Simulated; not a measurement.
Computed with an electronic-structure code, DFT PBE, scalar-relativistic, plane waves, PAW. All cells share a 420 eV cutoff and Γ-centred k meshes spaced at most about 0.3 Å⁻¹ (about 0.25 or finer for metals, 2π included). No spin polarisation.

Temperature and zero-point effects are left out.

Question: Which of these relaxed structures of ScAs4 is the lowest in energy?
A.

```xyz
5
Lattice="-4.2637 4.2637 1.6201 4.2637 -4.2637 1.6201 4.2637 4.2637 -1.6201" Properties=species:S:1:pos:R:3 pbc="T T T"
Sc    0.0000    0.0000    1.6201
As    2.7050    0.0000    1.6201
As    1.5586    4.2637    0.0000
As    0.0000    2.7050    1.6201
As    4.2637    1.5586    0.0000
```

B.

```xyz
5
Lattice="-3.7054 3.7054 1.8244 3.7054 -3.7054 1.8244 3.7054 3.7054 -1.8244" Properties=species:S:1:pos:R:3 pbc="T T T"
Sc    0.0000    0.0000    0.0000
As    1.4675    4.7773    0.0000
As    2.2380   -1.0718    1.8244
As    2.6336    1.4675    0.0000
As    1.0718    2.2380    1.8244
```

C.

```xyz
5
Lattice="2.6107 -2.6818 0.0000 2.6107 2.6818 0.0000 0.0000 0.0000 7.7237" Properties=species:S:1:pos:R:3 pbc="T T T"
Sc    0.0000    0.0000    0.0000
As    2.6107    0.0000    6.4383
As    2.6107    0.0000    1.2853
As    2.6107    1.2150    3.8618
As    2.6107   -1.2150    3.8618
```

D.

```xyz
5
Lattice="5.5337 0.0000 0.0000 -2.7668 4.7923 0.0000 0.0000 0.0000 5.2040" Properties=species:S:1:pos:R:3 pbc="T T T"
Sc    0.0000    0.0000    2.6020
As    2.7668    0.0000    2.6020
As   -1.3834    2.3961    2.6020
As    1.3834    2.3961    2.6020
As    0.0000    0.0000    0.0000
```

Answer: B. The next of these, C, lies 116 meV/atom higher. Forms: B I4/m; C Cmmm; D P6/mmm; A I4/mmm. Counting As atoms around Sc (those within 1.25 times the shortest such distance or 1.15 times the sum of covalent radii, 1.27 where that leaves under three): B has Sc 12; C has Sc 8; D has Sc 8; A has Sc 4. B holds As–As chains (shortest 2.52 Å); C holds As–As nets (shortest 2.43 Å) (bonds between like non-metal atoms; other contacts aren't counted). All come from invented guesses.

Cells relaxed within their symmetry can be saddle points. Some structure types and database cells were kept out of the candidates from the start, so a known form may be missing.
